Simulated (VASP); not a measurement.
# MgTe in VASP: one cell, several levels of theory, part 2 of 2

The system is MgTe, a lower-symmetry cell derived from the rocksalt prototype, a generated structure that needn't be the ground state.

VASP 6.6.1, plane waves, PAW. Earlier steps stand in the parts before.

## Step 3: r2SCAN

File INCAR:

```
ENCUT = 520.000000
SIGMA = 0.010000
EDIFF = 1.00e-07
ALGO = Normal
METAGGA = R2SCAN
PREC = Accurate
IBRION = -1
ISIF = 2
ISMEAR = 0
NBANDS = 11
NELM = 120
NSW = 0
LASPH = .TRUE.
LCHARG = .FALSE.
LWAVE = .FALSE.
LREAL = .FALSE.
```

File KPOINTS:

```
KPOINTS created by Atomic Simulation Environment
0
Gamma
8 8 8
0 0 0
```

File KPOINTS_OPT:

```
special points
7
Reciprocal
0.0000000000 0.0000000000 0.0000000000 1
0.5000000000 0.0000000000 0.5000000000 1
0.6250000000 0.2500000000 0.6250000000 1
0.3750000000 0.3750000000 0.7500000000 1
0.5000000000 0.5000000000 0.5000000000 1
0.5000000000 0.2500000000 0.7500000000 1
0.5000000000 0.5000000000 0.0000000000 1
```

File POSCAR:

```
Mg Te
 1.0000000000000000
     0.0000000000000000    3.0200353429000000    2.9497061547999999
     3.0200353429000000    0.0000000000000000    2.9497061547999999
     3.0200353429000000    3.0200353429000000    0.0000000000000000
 Mg  Te
   1   1
Cartesian
  0.0000000000000000  0.0000000000000000  0.0000000000000000
  3.0200353428999995  3.0200353428999995  2.9497061547999999
```

Started as:

```
$ mpirun -np 1 vasp_std
```

Standard output, without the iteration lines:

```text
POSCAR found type information on POSCAR MgTe
 POSCAR found :  2 types and       2 ions
 -----------------------------------------------------------------------------
|                                                                             |
|                                                                             |
|     You enforced a specific xc type in the INCAR file but a different       |
|     I HOPE YOU KNOW WHAT YOU ARE DOING!                                     |
|                                                                             |
 -----------------------------------------------------------------------------

 LDA part: xc-table for (None), standard interpolation
 POSCAR, INCAR and KPOINTS ok, starting setup
 FFT: planning ... GRIDC
 FFT: planning ... GRID_SOFT
 FFT: planning ... GRID
 WAVECAR not read
 entering main loop
 Start KPOINTS_OPT (optional k-point list driver)
k-point batch [1-7\7]
```

OSZICAR:

```text
N       E                     dE             d eps       ncg     rms          rms(c)
DAV:   1    -0.458898959931E+01   -0.45890E+01   -0.31800E+03  1306   0.577E+02
DAV:   2    -0.313214713290E+02   -0.26732E+02   -0.25853E+02  1581   0.871E+01
DAV:   3    -0.326019454761E+02   -0.12805E+01   -0.12782E+01  1594   0.201E+01
DAV:   4    -0.326151653482E+02   -0.13220E-01   -0.13219E-01  1552   0.245E+00
DAV:   5    -0.326153964413E+02   -0.23109E-03   -0.23109E-03  1580   0.306E-01    0.351E+00
DAV:   6    -0.315189779784E+02    0.10964E+01   -0.47380E-01  1360   0.357E+00    0.296E+00
DAV:   7    -0.315197214146E+02   -0.74344E-03   -0.19961E-01  1428   0.212E+00    0.136E+00
DAV:   8    -0.315214656328E+02   -0.17442E-02   -0.54966E-03  1486   0.502E-01    0.334E-01
DAV:   9    -0.315214158285E+02    0.49804E-04   -0.65138E-04  1518   0.149E-01    0.128E-01
DAV:  10    -0.315214320605E+02   -0.16232E-04   -0.16240E-05  1496   0.307E-02    0.632E-02
DAV:  11    -0.315214394714E+02   -0.74109E-05   -0.96495E-06  1437   0.167E-02    0.727E-03
DAV:  12    -0.315214385553E+02    0.91609E-06   -0.41294E-07  1513   0.380E-03    0.504E-03
DAV:  13    -0.315214386208E+02   -0.65502E-07   -0.21696E-08   796   0.924E-04
   1 F= -.31521439E+02 E0= -.31521439E+02  d E =-.104721E-27
       N       E                     dE             ncg
DAV:   1     0.898724022328E+03   -0.15099E+04      154
DAV:   2     0.719990468867E+03   -0.17873E+03      181
DAV:   3     0.712330868915E+03   -0.76596E+01      195
DAV:   4     0.712251403596E+03   -0.79465E-01      200
DAV:   5     0.712250291583E+03   -0.11120E-02      197
DAV:   6     0.712250255646E+03   -0.35937E-04      208
DAV:   7     0.712250254658E+03   -0.98732E-06      194
DAV:   8     0.712250254620E+03   -0.38020E-07      168
```

From OUTCAR:

```text
k-points           NKPTS =     59   k-points in BZ     NKDIM =     59   number of bands    NBANDS=     11

   NELECT =       8.0000    total number of electrons

   dimension x,y,z NGX =    32 NGY =   32 NGZ =   32
   dimension x,y,z NGXF=    64 NGYF=   64 NGZF=   64

  energy-cutoff  :      520.00
  volume of cell :       53.81
      direct lattice vectors                 reciprocal lattice vectors
     0.000000000  3.020035343  2.949706155    -0.165560976  0.165560976  0.169508410
     3.020035343  0.000000000  2.949706155     0.165560976 -0.165560976  0.169508410
     3.020035343  3.020035343  0.000000000     0.165560976  0.165560976 -0.169508410

 k-points in reciprocal lattice and weights: KPOINTS created by Atomic Simulation Env
   0.00000000  0.00000000  0.00000000       0.002
   0.12500000  0.00000000  0.00000000       0.016
   0.25000000  0.00000000  0.00000000       0.016
   0.37500000  0.00000000  0.00000000       0.016
   0.50000000  0.00000000  0.00000000       0.008
   0.12500000  0.12500000  0.00000000       0.004
   0.25000000  0.12500000  0.00000000       0.016
   0.37500000  0.12500000  0.00000000       0.016
[... 51 more k-points ...]

 E-fermi :   4.2672

 k-point     1 :       0.0000    0.0000    0.0000
  band No.  band energies     occupation
      1      -7.5116      2.00000
      2       4.0497      2.00000
      3       4.1939      2.00000
      4       4.1939      2.00000
      5       7.0470      0.00000
      6      10.6145      0.00000
      7      10.6145      0.00000
      8      10.8170      0.00000
      9      12.6448      0.00000
     10      12.9515      0.00000
     11      13.0370      0.00000

 k-point     2 :       0.1250    0.0000    0.0000
  band No.  band energies     occupation
      1      -7.3811      2.00000
      2       3.0147      2.00000
      3       4.0281      2.00000
      4       4.0882      2.00000
      5       7.8618      0.00000
      6      10.5324      0.00000
      7      10.7340      0.00000
      8      10.9244      0.00000
      9      11.5618      0.00000
     10      11.7360      0.00000
     11      12.8808      0.00000

 k-point     3 :       0.2500    0.0000    0.0000
  band No.  band energies     occupation
      1      -7.0266      2.00000
      2       1.2824      2.00000
      3       3.8617      2.00000
      4       3.8630      2.00000
      5       8.2133      0.00000
      6       9.8921      0.00000
      7      10.1238      0.00000
      8      11.2723      0.00000
      9      12.3742      0.00000
     10      12.4315      0.00000
     11      12.4610      0.00000

 k-point     4 :       0.3750    0.0000    0.0000
  band No.  band energies     occupation
      1      -6.5909      2.00000
      2      -0.0871      2.00000
      3       3.6660      2.00000
      4       3.7216      2.00000
      5       8.0179      0.00000
      6       9.2064      0.00000
      7       9.4196      0.00000
      8      11.1657      0.00000
      9      13.8400      0.00000
     10      14.1169      0.00000
     11      14.1800      0.00000

 k-point     5 :       0.5000    0.0000    0.0000
  band No.  band energies     occupation
      1      -6.3731      2.00000
      2      -0.6283      2.00000
      3       3.5919      2.00000
      4       3.6683      2.00000
      5       7.9223      0.00000
      6       8.9710      0.00000
      7       9.1776      0.00000
      8      10.9683      0.00000
      9      15.2698      0.00000
     10      16.1125      0.00000
     11      16.2199      0.00000

 k-point     6 :       0.1250    0.1250    0.0000
  band No.  band energies     occupation
      1      -7.3309      2.00000
      2       3.0259      2.00000
      3       3.7998      2.00000
      4       3.7998      2.00000
      5       8.2556      0.00000
      6       9.9156      0.00000
      7      10.5344      0.00000
      8      11.2799      0.00000
      9      11.2799      0.00000
     10      12.8735      0.00000
     11      13.5380      0.00000

 k-point     7 :       0.2500    0.1250    0.0000
  band No.  band energies     occupation
      1      -7.0452      2.00000
      2       1.7296      2.00000
      3       3.4799      2.00000
      4       3.6068      2.00000
      5       8.4936      0.00000
      6       9.6445      0.00000
      7      10.0179      0.00000
      8      11.0898      0.00000
      9      12.2333      0.00000
     10      13.2149      0.00000
     11      13.5496      0.00000

 k-point     8 :       0.3750    0.1250    0.0000
  band No.  band energies     occupation
      1      -6.6276      2.00000
      2       0.3518      2.00000
      3       3.3003      2.00000
      4       3.3142      2.00000
      5       8.0580      0.00000
      6       9.3038      0.00000
      7      10.1923      0.00000
      8      11.1755      0.00000
      9      12.4948      0.00000
     10      14.7123      0.00000
     11      14.8815      0.00000

 k-point     9 :       0.5000    0.1250    0.0000
  band No.  band energies     occupation
      1      -6.3235      2.00000
      2      -0.4179      2.00000
      3       2.9974      2.00000
      4       3.3302      2.00000
      5       7.9288      0.00000
      6       9.0863      0.00000
      7       9.5751      0.00000
      8      12.3693      0.00000
      9      13.0268      0.00000
     10      15.7890      0.00000
     11      16.1200      0.00000

 k-point    10 :      -0.3750    0.1250    0.0000
  band No.  band energies     occupation
      1      -6.4085      2.00000
      2      -0.2075      2.00000
      3       2.8181      2.00000
      4       3.5568      2.00000
      5       8.2372      0.00000
      6       9.0549      0.00000
      7       9.3527      0.00000
      8      12.5070      0.00000
      9      13.6133      0.00000
     10      13.8612      0.00000
     11      15.5760      0.00000

 k-point    11 :      -0.2500    0.1250    0.0000
  band No.  band energies     occupation
      1      -6.7959      2.00000
      2       0.8638      2.00000
      3       2.8752      2.00000
      4       3.8855      2.00000
      5       8.8448      0.00000
      6       9.3048      0.00000
      7       9.5612      0.00000
      8      11.2920      0.00000
      9      12.1143      0.00000
     10      13.5377      0.00000
     11      14.9884      0.00000

[... the tables of k-points 12 to 59 left out ...]

  Total       -0.5374501     -0.5374501     -0.0569027      0.0000000      0.0000000      0.0000000
  in kB      -16.0035343    -16.0035343     -1.6943798      0.0000000      0.0000000      0.0000000
  external PRESSURE =     -11.2338161 kB  Pullay stress =       0.0000000 kB

 POSITION                                       TOTAL-FORCE (eV/Angst)
 -----------------------------------------------------------------------------------
      0.00000      0.00000      0.00000         0.000000      0.000000     -0.000000
      3.02004      3.02004      2.94971        -0.000000     -0.000000      0.000000
 -----------------------------------------------------------------------------------
    total drift:                               -0.000000     -0.000000      0.000000

  FREE ENERGIE OF THE ION-ELECTRON SYSTEM (eV)
  ---------------------------------------------------
  free  energy   TOTEN  =       -31.5214386208 eV

  energy  without entropy=      -31.5214386208  energy(sigma->0) =      -31.52143862
```

Hardware: 1 MPI rank of Intel Xeon Platinum 8488C, shared host.

The levels at the points of KPOINTS_OPT are read from vasprun.xml.

Band energies at the special points (eV, zero at the top of v, the last band that the electrons fill by count):

```
point    v−1      v     c   c+1
    Γ   0.00   0.00  2.85  6.42
    X  -1.93  -1.71  0.95  3.62
    U  -3.36  -1.45  2.24  5.75
    K  -3.32  -1.55  2.07  5.60
    L  -0.60  -0.53  3.73  4.78
    W  -3.25  -2.62  3.53  5.73
```

Gap with r2SCAN: 0.82 eV, valence top at Γ, conduction bottom at (0.50, 0.50, 0.00). Least direct gap: 2.65 eV. The pressure is -1.12 GPa; the forces vanish within 0.01 eV/Å.

## Step 4: Results

This closing draws on all 2 parts.

| level | gap (eV) | pressure (GPa) | unnamed code: gap (eV) | unnamed code: pressure (GPa) |
| --- | --- | --- | --- | --- |
| PBE | 0.30 | -0.41 | 0.32 | -0.35 |
| r2SCAN | 0.82 | -1.12 | 0.86 | -0.99 |

What this shows: The gap runs from 0.30 eV (PBE) to 0.82 eV (r2SCAN). Spin-orbit coupling is left out, though the cell holds Te (Z = 52); in an element this heavy it can shift bands and gaps by tenths of an eV. The pressure is highest with PBE (-0.4 GPa) and lowest with r2SCAN (-1.1 GPa), which orders the cells that they would relax to. The two programs agree on the gap within 0.05 eV, far less than the spread between functionals. The two codes have different PAW datasets and cutoffs. VASP's cell holds 8 valence electrons and the unnamed code's 26.

Wall times with 2 atoms in the input: PBE single point, 25 s; r2SCAN single point, 67 s. They ran on one MPI rank of Intel Xeon Platinum 8488C. The times give a sense of scale, and aren't a controlled comparison. The machines were shared with other jobs, which can slow a run.
